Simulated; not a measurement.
Method: DFT PBE, scalar-relativistic, plane waves, PAW. Settings: cutoff 420 eV, Γ-centred meshes spaced at most about 0.3 Å⁻¹, and about 0.25 Å⁻¹ or finer for metals (2π included), Gaussian smearing. No spin polarisation.

These are static total energies at zero pressure.

Task: Order these relaxed structures of Zr2GeCl4 by energy, lowest first, with the energy over the lowest of them.
A.

```
Zr Ge Cl
1.0
     7.84989    0.00000    0.00000
     0.00000    3.32991    0.00000
    -3.74742    0.00000    7.47879
Zr Ge Cl
2 1 4
Direct
  0.61126 0.50000 0.08250
  0.63290 0.00000 0.46863
  0.65162 0.00000 0.83092
  0.37748 0.50000 0.45456
  0.89672 0.50000 0.65416
  0.37840 0.00000 0.10968
  0.85499 0.00000 0.30014
```

B.

```
Zr Ge Cl
1.0
     3.33336    0.00000    0.00000
    -1.66668    2.88678    0.00000
     0.00000    0.00000   19.63584
Zr Ge Cl
2 1 4
Direct
  0.00000 0.00000 0.31374
  0.66667 0.33333 0.69935
  0.00000 0.00000 0.00473
  0.00000 0.00000 0.61038
  0.66667 0.33333 0.40270
  0.66667 0.33333 0.22496
  0.00000 0.00000 0.78814
```

C.

```
Zr Ge Cl
1.0
     3.34694    0.00000    0.00000
    -1.67347    2.89854    0.00000
     0.00000    0.00000   17.35336
Zr Ge Cl
2 1 4
Direct
  0.66667 0.33333 0.72106
  0.33333 0.66667 0.27894
  0.00000 0.00000 0.00000
  0.66667 0.33333 0.85901
  0.33333 0.66667 0.14098
  0.66667 0.33333 0.38273
  0.33333 0.66667 0.61727
```

Result: B (0 meV/atom), A (31 meV/atom), C (307 meV/atom). Forms: B P3m1; A Pm; C P-3m1. All come from invented guesses.

Weakly bound directions are ill-defined at this level, which has no dispersion term (P3m1, Pm, P-3m1), and this can change margins and order among such cells. Cells relaxed within their symmetry can be saddle points. Some structure types and database cells were kept out of the candidates from the start, so a known form may be missing.
